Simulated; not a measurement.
# YbAs in the CsCl-type structure

Computed with an electronic-structure code (plane waves, PAW, 420 eV cutoff): PBE+U (U_eff = 6 eV on Yb 4f), scalar-relativistic, collinear spin, Γ-centred 8×8×8 mesh, 0.05 eV Gaussian smearing; PAW files: the program's generated set soft_2.

```xyz
2
Lattice="3.6283 0.0000 0.0000 0.0000 3.6283 0.0000 0.0000 0.0000 3.6283" Properties=species:S:1:pos:R:3 pbc="T T T"
Yb    0.0000    0.0000    0.0000
As    1.8142    1.8142    1.8142
```

This is a trial structure; measured cells of the compound in the Crystallography Open Database are in space group Fm-3m (rock salt).

Magnetic state: non-magnetic, site spin moments none.

The cell above was scaled in volume, its shape and atoms being fixed by the lattice's symmetry. Energies are counted from the cell above.

Cell and atoms are those of this level's equilibrium.

```csv
V (Å³/atom),ΔE (meV/atom),P (GPa)
22.57,12.7,3.3
22.93,6.5,2.3
23.41,1.6,1.1
23.88,0.0,0.0
24.36,1.5,-1.0
24.84,5.7,-1.9
25.55,16.7,-3.0
26.27,32.5,-4.0
```

What do the points give for the equilibrium volume, the bulk modulus and its pressure derivative (third-order Birch–Murnaghan)?

V0 = 23.88 Å³/atom, B0 = 51 GPa, B0′ = 4.2.

B0·V0 = 51.4 GPa × 23.88 Å³ = 7.66 eV/atom sets the scale: near the minimum ΔE ≈ ½ B0 V0 x², with x = V/V0 − 1, and a pressure of 0.5 GPa squeezes the volume by about 1 %. At the ends of the curve: x = −5.5 % predicts 11.5 meV/atom and the run gives 12.7; x = +10.0 % predicts 38.4 meV/atom and the run gives 32.5. Compression costs more and expansion less than the parabola says, since the crystal stiffens as it shrinks; B0′ measures that.

For elements this heavy, spin–orbit coupling would shift levels and gaps; it isn't included here. The run wasn't fully tested for a lower electronic state. The run holds 0.9 f electrons more on Yb than the trivalent ion has, so it is divalent here. In such compounds it is trivalent as a rule, so this state is likely an artefact, and the extra f charge swells the ion. The run is a metal.

Timing: 8 of the runs behind this (inputs of 2 atoms) needed 5 to 15 s of wall time each (median 6.7 s), on 2 threads of Arm Neoverse V1. Launch command: `dft run input.yaml --threads 2 --pin off --max-ram 2662MiB --backend cpu --events-out ev --progress --plain --runs-dir out`. The hosts were shared with other jobs. The program was a development build.
